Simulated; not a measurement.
CsGd₂: competing structures

Computed with an electronic-structure code, DFT PBE, scalar-relativistic, plane waves, PAW. All cells share a 420 eV cutoff and Γ-centred k meshes spaced at most about 0.3 Å⁻¹ (about 0.25 or finer for metals, 2π included). Spin is collinear.

Formation energies are uncorrected and refer to the elements' standard structures at the same level.

Temperature and zero-point effects are left out. Only the structures computed here compete, so a lower one can exist. The 4f shell of Gd is treated without a Hubbard U, which places its levels poorly. Another magnetic order may lie lower.

Invented guesses were relaxed alike, and ends that match in structure, energy and magnetic state were merged. ΔE counts from the first row. Coordination counts all near atoms (those within 1.25 times the shortest distance at each site; a plus sign parts nearer from farther groups). The ends were matched against large subsets of the Crystallography Open Database and the Materials Project, so a missing match doesn't prove that a structure is unreported.

```tsv
#	reached from	type and space group	atoms	Å³/atom	coordination	ΔE (meV/atom)	gap on mesh (eV)	moments	in databases
1	CeAl2 type (Fd-3m), changed on relaxing	R-3m (No. 166)	6	48.6	Cs 16, Gd 6+6	0	0.00	opposed, 7.4 μB	no match
2	TbCd2 type (P6/mmm)	P6/mmm (No. 191)	3	44.2	Cs 2+12, Gd 5+6	63	0.00	parallel, 7.5 μB	no match
3	Rb2Se type (Fm-3m)	fluorite, Fm-3m (No. 225)	3	43.2	Cs 8, Gd 4+6	565	0.00	parallel, 7.1 μB	no match
```

The lowest: Space group R-3m (No. 166), trigonal, a = 7.396 Å, c = 18.461 Å. Around Cs lie 12 Gd at 4.34–4.40 Å and 4 Cs at 4.54–4.61 Å; around Gd on a site of symmetry -3m lie 6 Gd at 3.75 Å and 6 Cs at 4.34 Å; Gd on a site of symmetry 2/m is surrounded by 6 Gd at 3.70–3.75 Å and 6 Cs at 4.36–4.40 Å. Its energy over the elements is +0.63 eV/atom. A positive value: parting into the elements would lower its energy. An observed structure of this formula, if there is one, may be missing.

```cif
data_structure
_symmetry_space_group_name_H-M 'P 1'
_symmetry_Int_Tables_number 1
_cell_length_a 7.4901
_cell_length_b 7.4901
_cell_length_c 7.4901
_cell_angle_alpha 59.173
_cell_angle_beta 59.173
_cell_angle_gamma 59.173
_cell_volume 291.53
loop_
_atom_site_label
_atom_site_type_symbol
_atom_site_fract_x
_atom_site_fract_y
_atom_site_fract_z
_atom_site_occupancy
Cs1 Cs 0.62486 0.62486 0.62486 1
Cs2 Cs 0.37514 0.37514 0.37514 1
Gd1 Gd 0.00000 0.00000 0.00000 1
Gd2 Gd 0.50000 0.00000 0.00000 1
Gd3 Gd 0.00000 0.50000 0.00000 1
Gd4 Gd 0.00000 0.00000 0.50000 1
```

The second: Space group P6/mmm (No. 191), hexagonal, a = 6.511 Å, c = 3.615 Å. Cs has 2 Cs at 3.61 Å and 12 Gd at 4.17 Å; Gd is surrounded by 5 Gd at 3.61–3.76 Å and 6 Cs at 4.17 Å. Counting all near atoms, the first has Cs 16, Gd 6+6 and the second has Cs 2+12, Gd 5+6. Cells relaxed within their symmetry can be saddle points. Some structure types and database cells were kept out of the candidates from the start, so a known form may be missing.
